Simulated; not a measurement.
A 6-atom cell of SnGeO₄ built on tetragonal HfO2 (relaxed group P-4m2) (it has left that coordination) was relaxed with 3 functionals, cell and atoms free, the symmetry of the start kept (meshes: PBE 8×8×6, r2SCAN 6×6×4, PBEsol 6×6×4). No spin polarisation. The prototype was imposed, so other structures may be more stable.

The PBE result:
```cif
data_structure
_symmetry_space_group_name_H-M 'P-4m2'
_symmetry_Int_Tables_number 115
_cell_length_a 3.4105
_cell_length_b 3.4105
_cell_length_c 5.7836
_cell_angle_alpha 90.000
_cell_angle_beta 90.000
_cell_angle_gamma 90.000
_cell_volume 67.27
loop_
_atom_site_label
_atom_site_type_symbol
_atom_site_symmetry_multiplicity
_atom_site_Wyckoff_symbol
_atom_site_fract_x
_atom_site_fract_y
_atom_site_fract_z
_atom_site_occupancy
Sn1 Sn 1 c 0.50000 0.50000 0.50000 1
Ge1 Ge 1 a 0.00000 0.00000 0.00000 1
O1 O 2 g 0.50000 0.00000 0.67287 1
O2 O 2 g 0.00000 0.50000 0.85815 1
```

Space group P-4m2 (No. 115), tetragonal; a = 3.411 Å, c = 5.784 Å in the conventional setting, 11.21 Å³ an atom. Around Sn lie 4 O at 1.98 Å; around Ge lie 4 O at 1.89 Å; around O lie 2 Sn at 1.98 Å; around O lie 2 Ge at 1.89 Å.

Problem. What lattice does PBEsol give?

Solution. a = 3.386 Å, c = 5.574 Å; the volume differs by -5.0 % from PBE's. Around Sn lie 4 O at 1.96 Å; around Ge lie 8 O at 1.88–2.46 Å; around O lie 2 Sn at 1.96 Å and 2 Ge at 2.46 Å (further sites aren't listed).

Problem. How does the cell change with r2SCAN?

Solution. a = 3.368 Å, c = 5.679 Å; the volume differs by -4.2 % from PBE's. Sn is surrounded by 4 O at 1.95 Å; Ge is surrounded by 4 O at 1.86 Å; O is surrounded by 2 Sn at 1.95 Å (further sites aren't listed).

Problem. Held at the r2SCAN cell, what mean stress does PBE find, and does its sign point to its own minimum?

Solution. Yes. PBE +8.63 GPa, and its relaxed volume is +4.4 % from r2SCAN's. Compression counts positive, so a positive stress asks for a larger cell.

Wall time of the runs with 6 atoms in the input: PBE band structure, 4.8 s; PBEsol relaxation, 11 s; r2SCAN relaxation, 22 s; PBE relaxation, 63 s. They ran on 4 threads of Arm Neoverse V2. Launch command: `dft run input.yaml --threads 4 --pin off --max-ram 6451MiB --backend cpu --events-out ev --progress --plain --runs-dir out`. This isn't a like-for-like benchmark. The hosts were shared, so the times are rough. The program was a development build.
